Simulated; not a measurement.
**Competing defect configurations in orthorhombic Pca2_1 HfO2, charge −1**

Calculated with an electronic-structure code (density functional theory, PAW, plane waves); no spin–orbit coupling unless a column names it. Supercell Hf32O63P, charge −1, a = 10.457 Å, b = 10.035 Å, c = 10.083 Å, α = 90.00°, β = 90.00°, γ = 90.00°, the single k point (¼, ¼, ¼) without its symmetry partners. All starts hold the same atoms, so total energies compare directly. Each was relaxed with PBEsol in a fixed cell.

Starts (places in fractions of the cell):
- start 1: P started on an O site at (0.434, 0.464, 0.555)
- start 2: P started on an O site at (0.617, 0.270, 0.500)

Which start is likely to end lowest, and by about how much?

PBEsol: start 1, by 0.91 eV over the next.

```
  start  PBEsol energy above the lowest (eV)  moment (μB; PBEsol)        nearest atoms at the end (Å)
start 1                                 0.00          0 (no spin)   Hf 2.36, Hf 2.41, Hf 2.50, O 2.64
start 2                                 0.91          0 (no spin)  Hf 2.34, Hf 2.36, Hf 2.40, Hf 2.49
```

By PBEsol the Boltzmann weight of the second against the lowest is about 3e-05 at 1000 K, before site counts and vibrations.

Nearest atoms count from the first placed atom, else from the first vacant site. Each end is a point of small forces, not tested as a minimum, and a lower structure may exist that no start reached.

Run times: 3 timed runs behind this (inputs of 96 atoms) took 7.8 to 51 s of wall time each, on one NVIDIA GB200 GPU, with 8 threads of Arm Neoverse V2. Launch command: `dft run in.yaml --threads 8 --pin off --max-ram 118750MiB --runs-dir r --events-out ev --progress --plain --backend cuda --devices 0, --max-vram 170GiB`. The hosts were shared, so the times are rough. The program was a development build.
